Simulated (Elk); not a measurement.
# Band table of a virtual crystal with nuclear charges 20.16

```
cell (Å)
  0.0000 2.7003 2.7003
  2.7003 0.0000 2.7003
  2.7003 2.7003 0.0000
atom  nuclear charge  fractional position
  1  20.16  0.0000 0.0000 0.0000
```

This is a prototype cell at a chosen volume, and whether it is the ground state is a separate question.

Computed with Elk 11.2.3 (with local patches); functional PBE, scalar-relativistic. Settings: a Γ-centred 12×12×12 k mesh, Fermi–Dirac smearing of 0.082 eV, R·Kmax = 7.5, lmax = 8, sphere radii Z=20.16 2.60 bohr, no spin polarisation. Methods: all-electron APW+lo with Dirac cores.

This run: fcc structure.

Fractional nuclear charges stand for the mean of neighbouring elements (virtual-crystal approximation).

Elk's basis wasn't converged run by run.

Path points, in fractions of the reciprocal vectors: Γ (0.000, 0.000, 0.000), X (0.500, 0.000, 0.500), U (0.625, 0.250, 0.625), K (0.375, 0.375, 0.750), L (0.500, 0.500, 0.500), W (0.500, 0.250, 0.750). The distance column jumps between branches of the path. Levels in eV from the Fermi level; bands 2 to 10, counted from the lowest band of the run. The gap is zero.

```
# k(1/Å) point b2 b3 b4 b5 b6 b7 b8 b9 b10
0.000 Γ -23.97 -23.97 -23.97 -4.23 2.08 2.08 2.08 3.14 3.14
0.166 - -23.98 -23.97 -23.97 -4.11 1.96 2.13 2.13 3.03 3.17
0.332 - -24.00 -23.98 -23.98 -3.75 1.66 2.28 2.28 2.72 3.26
0.499 - -24.03 -23.99 -23.99 -3.18 1.28 2.26 2.53 2.53 3.39
0.665 - -24.06 -24.00 -24.00 -2.44 0.90 1.76 2.89 2.89 3.54
0.831 - -24.09 -24.02 -24.02 -1.64 0.59 1.34 3.32 3.32 3.68
0.997 - -24.11 -24.02 -24.02 -0.93 0.40 1.07 3.77 3.77 3.78
1.163 X -24.11 -24.03 -24.03 -0.64 0.34 0.98 3.81 4.01 4.01
1.301 - -24.11 -24.03 -24.02 -0.57 0.35 0.94 3.67 3.98 4.12
1.438 - -24.10 -24.04 -24.02 -0.38 0.33 0.84 3.36 3.89 4.46
1.575 U -24.09 -24.06 -24.01 -0.13 0.23 0.75 3.04 3.74 4.39
2.287 K -24.09 -24.06 -24.01 -0.13 0.23 0.75 3.04 3.74 4.39
2.441 - -24.07 -24.07 -24.01 -0.38 0.44 0.69 2.75 3.52 4.20
2.596 - -24.08 -24.05 -24.00 -1.09 0.72 0.91 2.57 3.25 4.21
2.750 - -24.08 -24.03 -23.99 -1.90 0.85 1.40 2.52 2.96 4.04
2.904 - -24.06 -24.01 -23.98 -2.67 1.09 1.83 2.58 2.68 3.68
3.058 - -24.03 -23.99 -23.98 -3.32 1.40 2.10 2.44 2.73 3.35
3.213 - -24.00 -23.98 -23.97 -3.81 1.72 2.18 2.24 2.92 3.17
3.367 - -23.98 -23.97 -23.97 -4.12 1.98 2.12 2.12 3.08 3.14
3.521 Γ -23.97 -23.97 -23.97 -4.23 2.08 2.08 2.08 3.14 3.14
3.689 - -23.98 -23.97 -23.97 -4.10 1.96 2.13 2.13 3.10 3.10
3.857 - -24.01 -23.98 -23.98 -3.74 1.65 2.22 2.22 3.06 3.06
4.025 - -24.05 -23.98 -23.98 -3.16 1.22 2.22 2.22 3.16 3.16
4.193 - -24.08 -23.99 -23.99 -2.43 0.73 2.12 2.12 3.43 3.43
4.361 - -24.11 -23.99 -23.99 -1.64 0.20 2.02 2.02 3.71 3.71
4.529 L -24.12 -23.99 -23.99 -1.15 -0.19 1.98 1.98 3.83 3.83
4.666 - -24.12 -24.00 -23.99 -1.06 -0.19 1.88 2.03 3.81 3.88
4.803 - -24.11 -24.01 -24.00 -0.83 -0.19 1.63 2.19 3.76 4.05
4.940 - -24.10 -24.03 -24.01 -0.46 -0.16 1.29 2.41 3.68 4.31
5.077 - -24.09 -24.05 -24.01 -0.11 -0.03 0.96 2.57 3.68 4.65
5.214 - -24.08 -24.06 -24.02 -0.02 0.37 0.68 2.51 3.86 4.89
5.351 W -24.07 -24.07 -24.03 0.03 0.55 0.55 2.43 4.01 5.18
5.497 - -24.09 -24.05 -24.03 -0.10 0.45 0.68 2.67 4.01 4.76
5.642 - -24.10 -24.04 -24.03 -0.36 0.39 0.82 3.18 4.01 4.37
5.788 - -24.11 -24.03 -24.03 -0.56 0.35 0.93 3.64 4.00 4.11
5.933 X -24.11 -24.03 -24.03 -0.64 0.34 0.98 3.81 4.01 4.01
```

Cost: the Elk run behind this took 14 s on one thread of Arm Neoverse N1. Launch command: `OMP_NUM_THREADS=1 elk`. The host was shared with other jobs.
